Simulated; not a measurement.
Structure: an ordered 8-atom cell of CuLaS2 on the rocksalt lattice (I4_1/amd) (it has left that coordination), at its r2SCAN minimum. It is tetragonal, I4_1/amd (No. 141); a = 5.838 Å, c = 10.270 Å in the conventional setting, 21.88 Å³ an atom. Around Cu lie 2 S at 2.32 Å; around S lie 1 Cu at 2.32 Å and 3 La at 2.81–2.93 Å; around La lie 6 S at 2.81–2.93 Å.

```cif
data_structure
_symmetry_space_group_name_H-M 'I4_1/amd:1'
_symmetry_Int_Tables_number 141
_cell_length_a 5.8385
_cell_length_b 5.8385
_cell_length_c 10.2702
_cell_angle_alpha 90.000
_cell_angle_beta 90.000
_cell_angle_gamma 90.000
_cell_volume 350.09
loop_
_atom_site_label
_atom_site_type_symbol
_atom_site_symmetry_multiplicity
_atom_site_Wyckoff_symbol
_atom_site_fract_x
_atom_site_fract_y
_atom_site_fract_z
_atom_site_occupancy
Cu1 Cu 4 a 0.00000 0.50000 0.25000 1
S1 S 8 e 0.00000 0.50000 0.02372 1
La1 La 4 b 0.50000 0.00000 0.25000 1
```

3 runs of the program on this cell differ in the functional (and in the settings that go with it). Levels are in eV from each run's valence top; v1 is the last filled band, c1 the first empty one.

Run A, mean stress 0.0 GPa (compression positive):
```
point     v4     v3     v2     v1    c1    c2
    Γ  -1.40  -1.30  -1.30  -1.14  0.86  1.52
    X  -0.40  -0.40  -0.36  -0.36  2.00  2.00
    P  -0.36  -0.36  -0.03  -0.03  1.88  1.88
```

Run B, mean stress +0.4 GPa (compression positive):
```
point     v4     v3     v2     v1    c1    c2
    Γ  -1.67  -1.59  -1.45  -1.45  1.48  2.35
    X  -0.52  -0.52  -0.50  -0.50  3.27  3.27
    P  -0.47  -0.47  -0.08  -0.08  3.01  3.01
```

Run C, mean stress +0.4 GPa (compression positive):
```
point     v4     v3     v2     v1    c1    c2
    Γ  -1.70  -1.64  -1.46  -1.46  2.17  3.06
    X  -0.53  -0.53  -0.52  -0.52  3.98  3.98
    P  -0.48  -0.48  -0.09  -0.09  3.71  3.71
```

**Question.** Match the runs to r2SCAN, HSE06, PBE0.

**Answer.** A is r2SCAN, B is HSE06, C is PBE0. In order of the gap: r2SCAN 0.73, HSE06 1.35, PBE0 2.05 eV. The stress vanishes for r2SCAN, which relaxed the cell.

All values are calculated for a non-magnetic cell, which may be hypothetical.

The runs are scalar-relativistic, without spin-orbit coupling.

The stress of a hybrid is loosely converged in these runs.

The meshes of the hybrids are coarse, so their gaps aren't converged to the digits shown.

Wall time of the runs with 8 atoms in the input: PBE band structure, 13 s on 2 threads; r2SCAN single point, 16 s on 2 threads; r2SCAN relaxation, 54 s on 2 threads; PBE relaxation, 66 s on 2 threads; HSE06 single point, 2.9 min on one NVIDIA H100 GPU, with 2 threads; PBE0 single point, 3.3 min on one NVIDIA H100 GPU, with 2 threads. They ran on 2 threads of AMD EPYC 7R13 (Zen 3), plus one NVIDIA H100 GPU for 2 of the runs. Each time covers all that its run computed. The hosts were shared, so the times are rough. The program was a development build.
